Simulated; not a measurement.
## Li₂O (Fm-3m): G0W0 and the starting functional

```cif
data_structure
_symmetry_space_group_name_H-M 'P 1'
_symmetry_Int_Tables_number 1
_cell_length_a 3.1525
_cell_length_b 3.1525
_cell_length_c 3.1525
_cell_angle_alpha 60.000
_cell_angle_beta 60.000
_cell_angle_gamma 60.000
_cell_volume 22.15
loop_
_atom_site_label
_atom_site_type_symbol
_atom_site_fract_x
_atom_site_fract_y
_atom_site_fract_z
_atom_site_occupancy
O1 O 0.00000 0.00000 0.00000 1
Li1 Li 0.25000 0.25000 0.25000 1
Li2 Li 0.75000 0.75000 0.75000 1
```

Held fixed:

* datasets: all-electron datasets in plane waves (scalar-relativistic, Gaussian nuclei)
* k mesh: 4×4×4
* empty bands: 143
* response cutoff: 200 eV
* frequencies: contour deformation
* q → 0 term: analytic weight of Carrier, Rohra and Görling
* band sums: cut at the band count

The gap is read from Γ to k = (0, -0.5, -0.5), linearised, between the Kohn-Sham band edges among the points solved. ε∞ is the electronic dielectric constant on this mesh. Wave cutoffs: 3300, 4620 eV in the order of the table.

```tsv
orbitals	KS gap (eV)	G0W0 gap (eV)	ε∞
PBE	5.19	7.63	2.8
r²SCAN	5.93	8.00	2.5
```

The Kohn-Sham gaps spread over 0.74 eV and the G0W0 gaps over 0.38 eV, so the dependence on the start shrinks but stays.

The cell is a model at fixed atoms and needn't be the relaxed known crystal. Points k are given in fractions of the reciprocal vectors. The mesh is coarse, so these are values at the stated settings, not converged ones. Band sums or response are cut, so the gap isn't at its basis limit. The gap is read on the mesh, and the crystal's band edges can lie off it. With r²SCAN or HSE06 the Kohn-Sham levels are generalised ones.
